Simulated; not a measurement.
Theory: DFT PBE, scalar-relativistic, plane waves, PAW. All cells share a 420 eV cutoff and Γ-centred k meshes spaced at most about 0.3 Å⁻¹ (about 0.25 or finer for metals, 2π included). No spin polarisation.

All energies are static (0 K, no zero-point motion).

Question: Order these relaxed structures of NbSnTe4 by energy, lowest first, with the energy over the lowest of them.
A.

```xyz
6
Lattice="3.3677 0.0000 0.0000 0.0000 3.3677 0.0000 0.0000 0.0000 16.6415" Properties=species:S:1:pos:R:3 pbc="T T T"
Nb    0.0000    0.0000    0.0000
Sn    0.0000    0.0000    8.3208
Te    1.6838    1.6838    5.8950
Te    1.6838    1.6838   14.9158
Te    1.6838    1.6838    1.7258
Te    1.6838    1.6838   10.7465
```

B.

```xyz
6
Lattice="5.2005 0.0000 0.0000 0.0000 5.2005 0.0000 0.0000 0.0000 8.9887" Properties=species:S:1:pos:R:3 pbc="T T T"
Nb    0.0000    0.0000    0.0000
Sn    2.6003    2.6003    4.4943
Te    2.6003    0.0000    0.0000
Te    0.0000    2.6003    0.0000
Te    0.0000    0.0000    2.8808
Te    0.0000    0.0000    6.1079
```

Answer: A (0 meV/atom), B (408 meV/atom). Forms: A P4/mmm; B P4/mmm. Counting Te atoms around Nb and Sn (those within 1.25 times the shortest such distance or 1.15 times the sum of covalent radii, 1.27 where that leaves under three; a plus sign parts nearer from farther groups; the shortest distance is added where it exceeds 1.18 times the sum of covalent radii): A has Nb 8, Sn 8 from 3.4 Å; B has Nb 4+2, Sn 8 from 4.0 Å. Both come from invented guesses.

No dispersion correction is applied, so the spacing and binding between layers, chains or molecules are poorly described (P4/mmm at 31.5 Å³/atom), and this can change margins and order among such cells. These runs have no spin–orbit coupling, which can matter for Te. Cells relaxed within their symmetry can be saddle points. Some types were kept out of the candidates beforehand, so the set may lack a known form.
